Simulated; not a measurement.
An added Li started as a split pair with a F atom in rocksalt LiF, 65 atoms, charge 0

All numbers come from an electronic-structure code (PAW, plane waves, no spin–orbit coupling) at the single k point (¼, ¼, ¼) without its symmetry partners. The atoms were relaxed with PBEsol in a fixed cell; other functionals are single points on those atoms unless said otherwise. The valence top and gap of the host come from its small cell on a dense mesh, with the band extrema sought between the mesh points, lined up by the mean potential, PBEsol gap 9.05 eV, HSE06 gap 11.54 eV.

Cell: a = 8.015 Å, b = 8.015 Å, c = 8.015 Å, α = 90.00°, β = 90.00°, γ = 90.00°.

Nearest atoms after relaxation, from the placed atom (for vacancies from the middle of the vacant sites): F at 1.81 Å, F at 1.81 Å, F at 1.84 Å, F at 1.84 Å, Li at 2.17 Å, Li at 2.17 Å, Li at 2.20 Å, Li at 2.20 Å.

Chemical potentials μ are those of reference phases of the elements at zero temperature by the same functional (the usual solids, diamond for C, grey Sn, and the molecules H2, N2, O2, F2, Cl2, Br2 and S8).

| functional | E(defect) − E(host) − Σ nμ + q·E_VBM (eV) | monopole (eV) | alignment (eV) | formation energy at E_F = VBM (eV) | moment (μB) | wall time, shared host |
| --- | --- | --- | --- | --- | --- | --- |
| PBEsol | 4.60 | 0.00 | 0.00 | 4.60 | 1.0 | 86 s on 7 threads of Neoverse-V2 (relaxation) |
| HSE06 | 4.80 | 0.00 | 0.00 | 4.80 | 1.0 | 3.1 min on 7 threads of Neoverse-V2 |

HSE06 one-electron levels near the gap (the ten most localised at most), from the host's valence top:

| level (eV) | spin | filling | atoms sharing it | element of the atom with most weight |
| --- | --- | --- | --- | --- |
| 9.35 | up | 1.00 | 9.6 | Li |
| 11.73 | down | 0.00 | 18.2 | Li |

All elements are taken at their own reference at once; growth conditions shift these energies, within the limits that competing phases set.

One k point and a cell of this size can leave errors of several tenths of an eV in such numbers.
